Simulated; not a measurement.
**LiCl (element-swapped structure): how the settings move a single-point run**

Question: which choices in the input matter for LiCl (element-swapped structure)?

Method: reference: DFT r2SCAN, plane waves, PAW, scalar-relativistic, no spin polarisation.

## 1. The structure to begin with

It takes space group P1 (No. 1, triclinic). The conventional cell has a = 3.359 Å, b = 3.362 Å, c = 3.368 Å, α = 119.64°, β = 90.95°, γ = 119.03°. Li (site symmetry 1) is surrounded by 6 Cl at 2.23 to 2.56 Å. Cl (site symmetry 1) is surrounded by 6 Li at 2.23 to 2.56 Å.

Cell or atoms stand a little off a more symmetric structure (I4mm at a tolerance of 0.3 Å), so results at this geometry aren't those of that ideal crystal.

Coordinates:

```cif
data_structure
_symmetry_space_group_name_H-M 'P 1'
_symmetry_Int_Tables_number 1
_cell_length_a 3.3679
_cell_length_b 3.3625
_cell_length_c 3.4099
_cell_angle_alpha 59.462
_cell_angle_beta 59.741
_cell_angle_gamma 60.363
_cell_volume 27.21
loop_
_atom_site_label
_atom_site_type_symbol
_atom_site_fract_x
_atom_site_fract_y
_atom_site_fract_z
_atom_site_occupancy
Li1 Li 0.99576 0.98811 0.02047 1
Cl1 Cl 0.47289 0.51273 0.47528 1
```

## 2. The reference run

File input.yaml:

```yaml
crystal:
  lattice:
    - [0.00458968, 2.40100943, 2.36169266]
    - [2.40120352, 0.01248373, 2.35379762]
    - [2.41523298, 2.40714485, -0.00154673]
  atoms:
    - { symbol: Li, position: [0.995762, 0.988107, 0.020472] }
    - { symbol: Cl, position: [0.472891, 0.512728, 0.475275] }
kpoints:
  mp_grid: { grid: [6, 7, 6], shift: [0.5, 0.0, 0.5] }
magnetization:
  spin_polarized: false
scf:
  occupations: { method: fermi_dirac }
hamiltonian:
  pseudopotentials: { kind: paw }
  xc: r2scan
basis:
  ecutwfc: 500
output:
  forces: true
  stress: true
  eigenvalues: true
  write_density: true
  write_potential: true
  elf: true
  volumetric_format: npy
```

Command:

```console
$ dft run input.yaml --threads 1 --pin off --max-ram 2560MiB --backend cpu --events-out ev --progress --plain --runs-dir out
```

## 3. Variant: mixing.algorithm broyden, mixing.beta 0.9, accuracy high

input.yaml: that of step 2 with these lines changed.

```diff
@@ -14,2 +14,3 @@
   occupations: { method: fermi_dirac }
+  mixing: { algorithm: broyden, beta: 0.9 }
 hamiltonian:
@@ -27 +28,2 @@
   volumetric_format: npy
+accuracy: high
```

## 4. Changed: starting moments, spin_polarized true

File input.yaml:

```yaml
crystal:
  lattice:
    - [0.00458968, 2.40100943, 2.36169266]
    - [2.40120352, 0.01248373, 2.35379762]
    - [2.41523298, 2.40714485, -0.00154673]
  atoms:
    - { symbol: Li, position: [0.995762, 0.988107, 0.020472], spin: -1.0 }
    - { symbol: Cl, position: [0.472891, 0.512728, 0.475275], spin: -2.0 }
kpoints:
  mp_grid: { grid: [6, 7, 6], shift: [0.5, 0.0, 0.5] }
magnetization:
  spin_polarized: true
scf:
  occupations: { method: fermi_dirac }
hamiltonian:
  pseudopotentials: { kind: paw }
  xc: r2scan
basis:
  ecutwfc: 500
output:
  forces: true
  stress: true
  eigenvalues: true
```

## 5. Changing settings: occupations.method cold, occupations.width 0.05, xc_grid 2

input.yaml: that of step 2 with these lines changed.

```diff
@@ -13,3 +13,3 @@
 scf:
-  occupations: { method: fermi_dirac }
+  occupations: { method: cold, width: 0.05 }
 hamiltonian:
@@ -19,2 +19,3 @@
   ecutwfc: 500
+  xc_grid: 2
 output:
@@ -23,5 +24 @@
   eigenvalues: true
-  write_density: true
-  write_potential: true
-  elf: true
-  volumetric_format: npy
```

## 6. A further run, with the input changed

input.yaml: that of step 2 with these lines changed.

```diff
@@ -14,2 +14,3 @@
   occupations: { method: fermi_dirac }
+  max_iter: 80
 hamiltonian:
@@ -19,2 +20,3 @@
   ecutwfc: 500
+  ecutrho_ratio: 0
 output:
@@ -23,5 +25 @@
   eigenvalues: true
-  write_density: true
-  write_potential: true
-  elf: true
-  volumetric_format: npy
```

(Steps that only read results are left out.)

Before running it: what results should come out? Wanted: for each run, ending; energy change; pressure; gap; force.

The runs gave:

```
                                                          run     ending       energy change  pressure (GPa)  gap (eV)  force (eV/Å)  cycles    time
                                                    reference  converged                   0            11.9      7.89          0.42       6    11 s
  1: mixing.algorithm broyden, mixing.beta 0.9, accuracy high  converged        0.0 meV/atom            11.9      7.89          0.42       7    17 s
                     2: starting moments, spin_polarized true  converged        0.0 meV/atom            11.9      7.89          0.42      16    41 s
3: occupations.method cold, occupations.width 0.05, xc_grid 2  converged  0.0 meV/atom (σ→0)            11.9      7.89          0.42       5   6.6 s
                                           4: ecutrho_ratio 0    refused                   -               -         -             -       -  0.08 s
```

Times don't compare one to one where runs were asked for different outputs or read a saved state (see the inputs); cycles may leave out searches for a lower state.

Residual by cycle in the longest SCF loop of each run; runs are numbered as in the table. The quantity is the density residual dr2, in eV.

```
cycle  reference    run 1    run 2   run 3
    1     0.0024   0.0024    0.207  0.0024
    2     7.0e-4   9.2e-5   0.0939  7.0e-4
    4     2.4e-7   8.1e-7   6.7e-4  2.2e-7
    5     3.5e-8  4.5e-10   7.6e-5  3.2e-8
    6    4.6e-10  8.4e-11   1.3e-5       -
    8          -        -   3.5e-6       -
    9          -        -   5.9e-7       -
   11          -        -   2.0e-7       -
   12          -        -   4.5e-9       -
   13          -        -   8.0e-9       -
   15          -        -  7.4e-12       -
   16          -        -  2.5e-13       -
```

Of the converged runs whose energies compare with the reference's, none moves it noticeably. 1 of the 4 altered inputs did not end normally.

The reference has limits of its own: the structure is made up and not relaxed.

These are semilocal Kohn-Sham gaps, which aren't the measured quantity. Such gaps usually fall short of the measured ones.

Timing: 4 of the runs behind this (inputs of 2 atoms) took 6.6 to 41 s of wall time each, on one thread of Arm Neoverse V1. The hosts were shared, so the times are rough. The program was a development build.
